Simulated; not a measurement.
## LaC2 (CaC2-type structure)

Level of theory: DFT, PBE with spin–orbit coupling, two-component spinors; plane waves to 420 eV with PAW datasets, 12×12×12 k-mesh, Gaussian smearing of 0.05 eV. The datasets are the program's generated set soft_2.

```
CELL_PARAMETERS angstrom
-1.97617 1.97617 3.28538
1.97617 -1.97617 3.28538
1.97617 1.97617 -3.28538
ATOMIC_POSITIONS crystal
La 0.00000 0.00000 0.00000
C 0.40142 0.40142 0.00000
C 0.59858 0.59858 0.00000
```

The start was a prototype's sites filled with these elements; the Crystallography Open Database holds the compound in this structure.

The cell has space group I4/mmm (read at 0.01 Å). In it the stress is 0.00, 0.00, -0.03, 0.00, 0.00, 0.00 GPa and the largest force component 0.008 eV/Å. Each change below starts from this cell, without further relaxation. Stress is in GPa, positive in compression, in the order xx, yy, zz, yz, xz, xy; energies are counted from the cell above and are free energies with the smearing's entropy, which match forces and stress in a metal.

**Question.** What happens when atom 3 (C) is moved by 0.12 Å along y?

**Answer.** The energy changes by 30.9 meV per cell, and the force on it along the shift is -0.525 eV/Å (−F/u = 4.38 eV/Å²). Stress: 0.35, 0.14, -1.30, 0.44, 0.00, 0.00.
| atom | Fx (eV/Å) | Fy | Fz |
| --- | --- | --- | --- |
| La1 | 0.000 | 0.328 | -0.003 |
| C2 | 0.000 | 0.198 | 0.312 |
| C3 | 0.000 | -0.525 | -0.309 |

**Question.** What stress follows from an engineering strain of 1 % in xy, atoms carried along?

**Answer.** 0.02, 0.02, -0.02, 0.00, 0.00, -0.55 GPa; the energy changes by 0.9 meV per cell.
| atom | Fx (eV/Å) | Fy | Fz |
| --- | --- | --- | --- |
| La1 | 0.000 | 0.000 | 0.000 |
| C2 | 0.000 | 0.000 | 0.011 |
| C3 | 0.000 | 0.000 | -0.011 |
The change of the stress over the strain gives a clamped-atom stiffness of about 55 GPa for this component.

Time and hardware: 3 timed runs behind this (inputs of 3 atoms) needed 27 to 70 s of wall time each, on 4 threads of Intel Xeon Platinum 8175M (Skylake/Cascade Lake). Launch command: `dft run input.yaml --threads 4 --pin off --max-ram 8192MiB --backend cpu --events-out ev --progress --plain --runs-dir out`. The hosts were shared with other jobs. The program was a development build.
